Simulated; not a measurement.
## Cs2TiBr6 (vacancy-ordered double perovskite): zone-centre phonons and dielectric response

Perturbation theory with PBEsol in a PAW code on the PBEsol cell, ground state and force constants on a 4×4×4 mesh. Calculated for a static, non-magnetic cell.

It is cubic, Fm-3m (No. 225); a = 10.635 Å in the conventional setting, 33.41 Å³ an atom. Cs has 12 Br at 3.76 Å; Ti has 6 Br at 2.50 Å; Br has 1 Ti at 2.50 Å and 4 Cs at 3.76 Å.

```
Cs Ti Br
1.0
     0.00000    5.31748    5.31748
     5.31748    0.00000    5.31748
     5.31748    5.31748    0.00000
Cs Ti Br
2 1 6
Direct
  0.25000 0.25000 0.25000
  0.75000 0.75000 0.75000
  0.00000 0.00000 0.00000
  0.23553 0.76447 0.76447
  0.23553 0.76447 0.23553
  0.76447 0.23553 0.76447
  0.76447 0.23553 0.23553
  0.76447 0.76447 0.23553
  0.23553 0.23553 0.76447
```

Optical modes without the longitudinal term:
```csv
ω (cm⁻¹),degeneracy,"IR intensity, summed over the level ((D/Å)²/amu)"
36,3,0.00
44,3,0.00
52,3,2.63
65,3,0.00
111,3,0.00
117,3,1.44
135,2,0.00
190,1,0.00
249,3,37.28
```

The zone-centre optical frequencies run from 36 to 249 cm⁻¹, none imaginary (the rest of the zone wasn't tested). With the long-range field the highest mode reaches 290 cm⁻¹. Of the real levels 3 are infrared active, the strongest at 249 cm⁻¹.

ε∞: 4.08 in all directions. With the ions relaxed, ε⁰ is 8.0 in all directions. Born charges, averaged over directions: Cs +1.36, Ti +4.54, Br -1.21 e.

For comparison, on the r2SCAN cell the mean ε∞ is 3.54 with r2SCAN (ground state on 4×4×4; least gap 1.85 eV), 3.78 with PBE (ground state on 4×4×4; least gap 1.58 eV).

The runs are scalar-relativistic, without spin-orbit coupling.

Cost: 8 timed runs behind this took 7.5 s to 3.4 min of wall time each (median 22 s), on 4 threads of Arm Neoverse V1. Of these: r2SCAN single point (9 atoms), 7.5 s; PBE band structure (9 atoms), 9 s; PBEsol relaxation (9 atoms), 14 s; PBE relaxation (9 atoms), 17 s; r2SCAN relaxation (9 atoms), 26 s; PBEsol phonon run, 2.9 min. Each time covers all that its run computed. The hosts were shared, so the times are rough. The program was a development build.
